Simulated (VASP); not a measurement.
A run of VASP 6.6.1 is set up as follows.

Contents of INCAR:

```
SYSTEM = SiO2
PREC = Accurate
ENCUT = 520
EDIFF = 1E-6
ISMEAR = 0
SIGMA = 0.02
LREAL = .FALSE.
LASPH = .TRUE.
NELM = 100
ALGO = Normal
ISIF = 2
LWAVE = .FALSE.
LCHARG = .TRUE.
LDIPOL = .TRUE.
IDIPOL = 3
DIPOL = 0.5 0.5 0.326
GGA = PS
LELF = .TRUE.
LVHAR = .TRUE.
LVACPOTAV = .TRUE.
NBANDS = 15
```

The input KPOINTS:

```
regular mesh
0
G
  12 12 1
  0 0 0
```

File POSCAR:

```
SiO2
1.0
    2.6785336944     -0.0000003331      0.0000000000
   -1.3392665587      2.3196783908      0.0000000000
    0.0000000000      0.0000000000     27.6240575200
Si O
1 2
Direct
    0.3333333333      0.6666666667      0.3258029706
    0.6666666667      0.3333333333      0.3588350001
    0.0000000000      0.0000000000      0.2927709411
```

Potentials or basis: VASP PAW PBE potentials, release 64 (Si, O).

Run with:

```bash
$ cat potpaw_PBE.64/Si/POTCAR potpaw_PBE.64/O/POTCAR > POTCAR
$ mpirun -np 1 vasp_std > vasp.out
```

Question: What does it give for the largest force?

Answer: 0.035 eV/Å.

Question: Predict the ionisation potential of the upper face.

Answer: 9.04 eV.

Question: What does it give for the band gap on the k mesh?

Answer: 6.82 eV, indirect (least direct gap 7.44 eV).

Forces on the atoms (eV/Å):
```
Si   0.000  0.000  0.000
O    0.000  0.000  0.035
O    0.000  0.000 -0.035
```

Caveat: the PAW data sets were made with another functional, which shifts forces and pressure a little. Expect the measured gap to be larger: semilocal functionals such as PBEsol lack the derivative discontinuity.

Cost: the PBEsol single point behind this (3 atoms in its input) took 86 s of wall time on one MPI rank of Intel Xeon Platinum 8259CL (Skylake/Cascade Lake). The host was shared with other jobs, which can slow a run.
